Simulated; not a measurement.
HfO₂ (anatase) was put through the program (plane waves). Cell and atoms come from a relaxation with r2SCAN.

The cell given to it:
```cif
data_structure
_symmetry_space_group_name_H-M 'P 1'
_symmetry_Int_Tables_number 1
_cell_length_a 5.9810
_cell_length_b 5.9810
_cell_length_c 5.9810
_cell_angle_alpha 141.001
_cell_angle_beta 141.001
_cell_angle_gamma 56.337
_cell_volume 84.06
loop_
_atom_site_label
_atom_site_type_symbol
_atom_site_fract_x
_atom_site_fract_y
_atom_site_fract_z
_atom_site_occupancy
Hf1 Hf 0.75000 0.25000 0.50000 1
Hf2 Hf 0.00000 0.00000 0.00000 1
O1 O 0.54789 0.04789 0.50000 1
O2 O 0.79789 0.79789 0.00000 1
O3 O 0.20211 0.20211 0.00000 1
O4 O 0.95211 0.45211 0.50000 1
```

Main lines of the log:
```
scf.n_extra_bands = 5 over 38 filled bands (N_el = 76.0): the run solves 43 bands
Functional definition: r2SCANh
Crystal: 6 atoms, lattice volume = 84.062 Å³
Basis set: ecut = 500 eV, 2131 PW (Γ)
Bands: 43, of which v1, the nominal top of the filled ones, is band 38 counted from 1 (37 counted from 0)
Symmetry: 16 space group operations
Space group: I41/amd (ITA 141)
k-points: 30 of 216
Exchange kernel: α = 0.1000, full range, Wigner–Seitz truncation, v(0) = 23544.4555 eV·Å³, q-mesh 6×6×6
preconditioner: auto → none  [insulator: Δε(μ)=5.993 eV  ℏωp=34.4 eV]
hybrid outer 1: dexx = +2.236e-3 eV, tail = 3.33e-5 eV
hybrid outer 2: dexx = +7.819e-8 eV, tail = 1.12e-8 eV, Δε = 1.68e-3 eV, ΔF = 4.84e-4 eV/Å
NSCF: frozen V_eff on 10 k-points
Free energy (F): -33748.552394 eV
Fermi energy:    9.026896 eV
--- Forces (eV/Å), atoms counted from 1 ---
  atom   1  Hf      0.00000      0.00000      0.00000
  atom   2  Hf      0.00000      0.00000      0.00000
  atom   3  O       0.00000      0.00000      0.03921
  atom   4  O       0.00000      0.00000      0.03921
  atom   5  O       0.00000      0.00000    -0.03921
  atom   6  O       0.00000      0.00000    -0.03921
--- Stress (GPa, compression-positive) ---
       -0.832429       0.000000       0.000000
        0.000000      -0.832429       0.000000
        0.000000       0.000000      -1.018501
  P = ⅓ Tr σ = -0.8945 GPa (-8.945 kbar)
--- Band table (eV; the first three rows and the last of 30) ---
  k-point 0: bands = […, 7.4581, 8.2954, 8.5922, 8.5922, 8.7122, 8.7122, 14.9420, 15.8474, 16.3228, 17.6802, …]
  k-point 1: bands = […, 7.7091, 7.9180, 7.9431, 8.0306, 8.5142, 8.8981, 15.8970, 16.3010, 16.9029, 16.9260, …]
  k-point 2: bands = […, 6.5120, 6.7412, 7.5429, 8.5052, 8.5076, 8.9485, 16.2039, 16.4748, 16.7708, 16.8108, …]
  k-point 29: bands = […, 7.7867, 7.7867, 8.2528, 8.2528, 9.0269, 9.0269, 15.5691, 15.5691, 17.3852, 17.3852, …]
```

bands.tsv, columns around the gap (it counts bands from 0):
```tsv
# k_distance	band_33	band_34	band_35	band_36	band_37	band_38	band_39	band_40	band_41
# fermi_ev = 9.026896
# [0, 0, 0] at k_distance = 0.000000
# [0, 0, 0.5] at k_distance = 1.112699
# [0.25, 0.25, 0.25] at k_distance = 1.410615
# [0, 0.5, 0] at k_distance = 2.197412
# [0.5, 0.5, -0.5] at k_distance = 3.038722
# [0.2858426404, 0.7141573596, -0.2858426404] at k_distance = 3.712716
# [-0.2858426404, 0.2858426404, 0.2858426404] at k_distance = 4.349829
# [-0.0716852807, 0.0716852807, 0.5] at k_distance = 5.023822
# [0.5, 0.5, -0.0716852807] at k_distance = 5.660935
# [0.15, 0.15, -0.15] at k_distance = 6.701364
# levels_relative_to = fermi_ev
0.000	-0.731	-0.435	-0.435	-0.315	-0.315	5.915	6.821	7.296	8.653
1.113	-2.222	-1.477	-1.477	-0.088	-0.088	7.486	7.486	7.665	7.665
1.411	-2.418	-1.138	-1.138	-0.250	-0.250	7.409	7.409	7.713	7.713
2.197	-1.520	-1.518	-0.692	-0.580	-0.390	7.372	7.512	8.101	8.212
3.039	-1.240	-0.774	-0.774	0.000	0.000	6.542	6.542	8.358	8.358
3.713	-1.510	-1.040	-0.721	-0.648	-0.369	7.318	7.380	8.247	8.370
4.350	-1.510	-1.040	-0.721	-0.648	-0.369	7.318	7.380	8.247	8.370
5.024	-2.334	-1.340	-1.340	-0.106	-0.106	7.389	7.389	7.746	7.746
5.661	-2.334	-1.340	-1.340	-0.106	-0.106	7.389	7.389	7.746	7.746
6.701	-0.850	-0.559	-0.559	-0.194	-0.194	5.979	7.111	7.206	8.547
```
In order the rows are Γ, X, P, N, M, S, S₀, R, G, Γ–M (0.30).

**Question.** What input produced it? Give the YAML.

**Answer.**
```yaml
crystal:
  # lattice and atoms as above
kpoints:
  mp_grid: { grid: [6, 6, 6] }
  band_path:
    path:
      - [0.0, 0.0, 0.0]
      - [0.0, 0.0, 0.5]
      - [0.25, 0.25, 0.25]
      - [0.0, 0.5, 0.0]
      - [0.5, 0.5, -0.5]
      - [0.2858426404, 0.7141573596, -0.2858426404]
      - [-0.2858426404, 0.2858426404, 0.2858426404]
      - [-0.0716852807, 0.0716852807, 0.5]
      - [0.5, 0.5, -0.0716852807]
      - [0.15, 0.15, -0.15]
    npoints: 1
hamiltonian:
  xc: r2scanh
scf:
  occupations: { method: fixed }
  n_extra_bands: 5
output:
  forces: true
  stress: true
  eigenvalues: true
```
The exchange loop shows exact exchange. A single point prints forces and stress when the output block asks for them. Keys that only write grids to files are left aside. Not every key shows in the log; this is the file that was used.

It took 110 s on 1 × NVIDIA H100 80GB HBM3 with 2 threads of AMD EPYC 7R13 Processor (Zen 3), on a shared host, load about 2.8 per core; peak host memory 5.4 GiB.

Note: simulated data, non-magnetic, for a generated structure that need not be the stable one.

No spin-orbit coupling is included; it can move band edges with weight on the heavy atoms by tenths of an eV.

The program warns that its thresholds are loose for a hybrid's stress.
